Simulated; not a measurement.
## Structure relaxation of Al₃Ru₂

Method: DFT PBE, scalar-relativistic, plane waves, PAW. Cutoff 420 eV, Γ-centred k mesh, Gaussian smearing, no spin polarisation in the final step.

The start puts Al₃Ru₂ on the tetradymite structure type (R-3m, No. 166), with Ru in place of Bi, Al in place of Te, at a guessed volume.

```
Al Ru
1.0
     1.61955    0.93505    7.50745
    -1.61955    0.93505    7.50745
     0.00000   -1.87010    7.50745
Al Ru
3 2
Direct
  0.00000 0.00000 0.00000
  0.20950 0.20950 0.20950
  0.79050 0.79050 0.79050
  0.40000 0.40000 0.40000
  0.60000 0.60000 0.60000
```

Cell and atoms relax at zero pressure; the relaxation can't lower the symmetry of the start. After a coarse first stage the cell is made exact in the group found at 0.06 Å.

Formation energies are uncorrected and refer to the elements' standard structures at the same level.

Question: Describe the relaxed structure.

Answer: It keeps R-3m (No. 166), but not the shape of the type it started on. Conventional cell: a = 2.882 Å, c = 30.639 Å. Around Al on Wyckoff site a (1 atom of the primitive cell) lie 6 Ru at 2.60 Å and 6 Al at 2.88 Å; around Al on Wyckoff site c (2 atoms of the primitive cell) lie 3 Ru at 2.55 Å and 9 Al at 2.88 Å; Ru is coordinated by 6 Al at 2.55–2.60 Å and 6 Ru at 2.88 Å.

```cif
data_structure
_symmetry_space_group_name_H-M 'R-3m:H'
_symmetry_Int_Tables_number 166
_cell_length_a 2.8823
_cell_length_b 2.8823
_cell_length_c 30.6395
_cell_angle_alpha 90.000
_cell_angle_beta 90.000
_cell_angle_gamma 120.000
_cell_volume 220.45
loop_
_atom_site_label
_atom_site_type_symbol
_atom_site_symmetry_multiplicity
_atom_site_Wyckoff_symbol
_atom_site_fract_x
_atom_site_fract_y
_atom_site_fract_z
_atom_site_occupancy
Al1 Al 3 a 0.00000 0.00000 0.00000 1
Al2 Al 6 c 0.33333 0.66667 0.87163 1
Ru1 Ru 6 c 0.66667 0.33333 0.73189 1
```

Question: What are its volume, energy, density and gap?

Answer: The volume per atom is 14.70 Å³. The density is 6.40 g/cm³ and the energy over the elements is -0.31 eV/atom. The gap on the 18×18×18 mesh is 0 eV (a metal).

The final run used a 18×18×18 mesh on its 5-atom cell and 0.10 eV smearing. For metals, differences of a few meV/atom aren't resolved. A structure relaxed within its symmetry needn't be a true minimum.

Cost: 3 runs of about 5.6 core-minutes in all, on Arm Neoverse V2 (shared hosts).